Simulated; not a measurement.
All numbers below come from DFT PBE, scalar-relativistic, plane waves, PAW, and for the lanthanide a 4f-in-core norm-conserving potential. All cells share a 660 eV cutoff and Γ-centred k meshes spaced at most about 0.3 Å⁻¹ (about 0.25 or finer for metals, 2π included). No spin polarisation in the final relaxations.

Temperature and zero-point effects are left out.

Compare these two cells of PrZn, each relaxed at this level.

A.

```
CELL_PARAMETERS angstrom
0.00000 3.09879 3.09879
3.09879 0.00000 3.09879
3.09879 3.09879 0.00000
ATOMIC_POSITIONS crystal
Pr 0.00000 0.00000 0.00000
Zn 0.50000 0.50000 0.50000
```

B.

```
CELL_PARAMETERS angstrom
3.68043 0.00000 0.00000
-1.84022 3.18735 0.00000
0.00000 0.00000 4.69641
ATOMIC_POSITIONS crystal
Pr 0.66667 0.33333 0.50000
Zn 0.33333 0.66667 0.00000
```

Question: Which form is favoured at zero pressure, and by what margin per atom?

Answer: B is lower, by 35 meV/atom. A has the rock salt type, space group Fm-3m (No. 225), 29.8 Å³/atom and no gap on its mesh; B has the tungsten carbide type, space group P-6m2 (No. 187), 27.5 Å³/atom and no gap. Counting all near atoms (those within 1.25 times the shortest distance at each site; a plus sign parts nearer from farther groups), A has Pr 6, Zn 6 and B has Pr 6+6, Zn 6+6. The denser one is the lower, and pressure would at first widen the difference. Both come from invented guesses. A third cell relaxed alike, in Pm-3m, lies 272 meV/atom below the lower of the two. The part of the Crystallography Open Database at hand lists PrZn in space group No. 221; sharing a group (Pm-3m) doesn't make a cell the listed structure.

Cells relaxed within their symmetry can be saddle points.

The lanthanide is trivalent by construction, without f bands, f moments or other valences.

Timing: 3 of the runs behind this (PBE cell relaxation; inputs of 2 atoms) took 34 s to 6 min of wall time each, on one thread of Arm Neoverse V2. Launch command: `dft run input.yaml --threads 1 --pin off --max-ram 2560MiB --backend cpu --events-out ev --progress --plain --runs-dir out`. The hosts were shared with other jobs. The program was a development build.
